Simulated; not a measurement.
Method: r²SCAN, scalar-relativistic; collinear spin; PAW, 500 eV, 10×10×10 k-mesh, Gaussian smearing of 0.05 eV. The datasets are the program's generated set soft_2.

A compound XFe2As2 has these computed properties.

- Space group: I4/mmm (No. 139)
- Conventional cell: a = 3.841 Å, b = 3.841 Å, c = 12.503 Å, α = 90.00°, β = 90.00°, γ = 90.00°
- Volume: 18.44 Å³/atom
- Band gap: zero (metallic)
- Density of states at the Fermi level: 0.70 states/(eV·atom)
- Magnetic state: ferromagnetic (the only order tried)
- Site spin moments: X 6.79; Fe 2.90 μB
- Spin moment of the cell: 12.78 μB
- Bader charges: X 1.38; Fe 0.45; As -1.14 e
- f electrons (orthogonalised atomic orbitals): X 6.80

Sites: X on 2a, Fe on 4d, As on 4e.

Problem. Which element is X?
A. Gd
B. Pm
C. Eu
D. Tb

Solution. C. X is Eu, so the compound is EuFe2As2.

The start was a prototype's sites filled with these elements; the Crystallography Open Database holds the compound in this structure.

Without a U the 4f levels of Eu lie too near the Fermi level, so their share of the states there, and what hangs on it, is overstated. Spin–orbit coupling, which matters for such heavy elements, is left out. The run wasn't fully tested for a lower electronic state. Site moments are of spin, integrated over atomic spheres. No antiparallel order was tried.

Time and hardware: the run behind this (5 atoms in its input, 2 SCF iterations) took 2.3 min of wall time on 4 threads of Arm Neoverse V2, with a peak memory of 2.2 GiB. The command was `dft run input.yaml --threads 4 --pin off --max-ram 7168MiB --backend cpu --events-out ev --progress --plain --runs-dir out`. The host was shared, and the program was a development build.
